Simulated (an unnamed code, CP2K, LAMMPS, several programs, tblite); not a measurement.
Energy against volume for Zn2TeS as one 4-atom ordering (R3m) on the zincblende lattice, at fixed shape and fractional coordinates, computed by several methods (PBE and r2SCAN, where shown, with plane waves in the unnamed code); the cell shown is that of r2SCAN. With free coordinates or axes held, a curve is too stiff, and on another method's shape its minimum isn't the method's own volume. It is trigonal, R3m (No. 160); conventional cell a = 4.077 Å, c = 19.970 Å, 23.96 Å³ an atom. S is surrounded by 4 Zn at 2.32–2.44 Å; Te is surrounded by 4 Zn at 2.57–2.64 Å; Zn is surrounded by 3 S at 2.44 Å and 1 Te at 2.64 Å; Zn is surrounded by 1 S at 2.32 Å and 3 Te at 2.57 Å. Values at 0 K without nuclear motion; spin polarisation is off, and the phase may be a hypothetical one. Energies count from each curve's lowest point; fits are third-order Birch-Murnaghan.

```
CELL_PARAMETERS angstrom
2.03863 1.17700 6.65651
-2.03863 1.17700 6.65651
0.00000 -2.35400 6.65651
ATOMIC_POSITIONS crystal
S 0.99957 0.99957 0.99957
Te 0.50120 0.50120 0.50120
Zn 0.63336 0.63336 0.63336
Zn 0.11587 0.11587 0.11587
```

PBE/SZV (CP2K), on the shape of the cell shown:
```
V (Å³/atom)  E (meV/atom)
     21.083        143.21
     22.521         43.18
     23.958          0.00
     25.396          1.17
     26.833         30.75
```
The points scatter about a smooth fit, a numerical artefact, so no fit is quoted.

PBE/DZVP (CP2K), on the shape of the cell shown:
```tsv
V (Å³/atom)	E (meV/atom)
21.083	139.53
22.521	47.96
23.958	5.01
25.396	0.00
26.833	18.34
```
The points scatter about a smooth fit, a numerical artefact, so no fit is quoted.

GFN2-xTB (tblite), on the shape of the cell shown, as a cluster of 108 atoms at the zone centre:
```
V (Å³/atom)  E (meV/atom)
     21.083        249.92
     22.521        126.42
     23.958         51.59
     25.396         12.54
     26.833          0.00
```
The lowest point is an end point, so the minimum isn't bracketed.

CdTeZnSeHgS0.sw (LAMMPS), on the shape of its own relaxed cell:
```tsv
V (Å³/atom)	E (meV/atom)
22.821	31.10
23.550	7.22
24.278	0.00
25.006	6.23
25.735	23.23
```
V₀ = 24.28 Å³ an atom and B₀ = 98 GPa.

Question: PBE, on the shape of its own relaxed cell, gives
```csv
V (Å³/atom),E (meV/atom)
23.217,17.18
23.958,4.15
24.699,0.00
25.440,3.33
26.181,13.03
```
What equilibrium volume and bulk modulus follow?

Answer: V₀ = 24.72 Å³ an atom and B₀ = 54 GPa.

Wall-clock times, where recorded: PBE single point in the unnamed code (5 runs, 4 atoms), 4 to 4.8 s each on 2 threads. They ran on AMD EPYC 7R43 (Zen 3). Each time covers all that its run computed. The hosts were shared with other jobs. The unnamed code was a development build.
